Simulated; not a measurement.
Level of theory: DFT PBE, scalar-relativistic, plane waves, PAW, and for the lanthanide a 4f-in-core norm-conserving potential. Settings: cutoff 690 eV, Γ-centred meshes spaced at most about 0.3 Å⁻¹, and about 0.25 Å⁻¹ or finer for metals (2π included), Gaussian smearing. No spin polarisation.

Each guess is relaxed in cell and atoms at zero pressure, on a coarse mesh first where it starts far from rest and then on a converged one. The steps can't lower the symmetry of the start, but it can rise. Energies are static (0 K, no zero-point motion).

Two unrelaxed guesses for TmO4:

A.

```cif
data_structure
_symmetry_space_group_name_H-M 'Pm-3m'
_symmetry_Int_Tables_number 221
_cell_length_a 3.9460
_cell_length_b 3.9460
_cell_length_c 3.9460
_cell_angle_alpha 90.000
_cell_angle_beta 90.000
_cell_angle_gamma 90.000
_cell_volume 61.44
loop_
_atom_site_label
_atom_site_type_symbol
_atom_site_symmetry_multiplicity
_atom_site_Wyckoff_symbol
_atom_site_fract_x
_atom_site_fract_y
_atom_site_fract_z
_atom_site_occupancy
Tm1 Tm 1 b 0.50000 0.50000 0.50000 1
O1 O 1 a 0.00000 0.00000 0.00000 1
O2 O 3 c 0.50000 0.50000 0.00000 1
```

B.

```cif
data_structure
_symmetry_space_group_name_H-M 'R-3m:H'
_symmetry_Int_Tables_number 166
_cell_length_a 2.6016
_cell_length_b 2.6016
_cell_length_c 30.9808
_cell_angle_alpha 90.000
_cell_angle_beta 90.000
_cell_angle_gamma 120.000
_cell_volume 181.60
loop_
_atom_site_label
_atom_site_type_symbol
_atom_site_symmetry_multiplicity
_atom_site_Wyckoff_symbol
_atom_site_fract_x
_atom_site_fract_y
_atom_site_fract_z
_atom_site_occupancy
Tm1 Tm 3 a 0.00000 0.00000 0.00000 1
O1 O 6 c 0.66667 0.33333 0.93700 1
O2 O 6 c 0.33333 0.66667 0.86685 1
```

**Question.** Where do they end, and which end is lower?

**Answer.** B ends lower, by 0.64 eV/atom. A: Pm-3m at 12.3 Å³/atom → Pm-3m at 16.3 Å³/atom; B: R-3m at 12.1 Å³/atom → R-3m at 16.0 Å³/atom. Counting O atoms around Tm (those within 1.25 times the shortest such distance or 1.15 times the sum of covalent radii, 1.27 where that leaves under three), the end of A and the end of B both have Tm 6. End of A. Conventional cell: a = 4.332 Å. Tm is surrounded by 6 O at 2.17 Å; around O on a site of symmetry 4/mmm lie 2 Tm at 2.17 Å and 12 O at 3.06 Å; O on a site of symmetry m-3m has 12 O at 3.06 Å (long against the sum of covalent radii). End of B. Conventional cell: a = 3.269 Å, c = 25.965 Å. Tm has 6 O at 2.16 Å; O on its first site is surrounded by 3 Tm at 2.16 Å; O on its second site has 3 O at 1.92 Å (long against the sum of covalent radii).

Ends held by symmetry can be saddle points. Neither end is the lowest form computed: that has space group I4/mmm (No. 139) and lies 108 meV/atom below the better end. No dispersion correction is applied, so the spacing and binding between layers, chains or molecules are poorly described (R-3m), and this can change margins and order among such cells. In R-3m, Pm-3m an odd number of valence electrons (the lanthanide is held trivalent, its 4f shell in the core) allows no gap without spin; another valence of the lanthanide, a larger cell or a magnetic state could open one. A magnetic state wasn't ruled out in cells without spin, among them R-3m, Pm-3m. Some types were kept out of the candidates beforehand, so the set may lack a known form.

The lanthanide is trivalent by construction, without f bands, f moments or other valences.
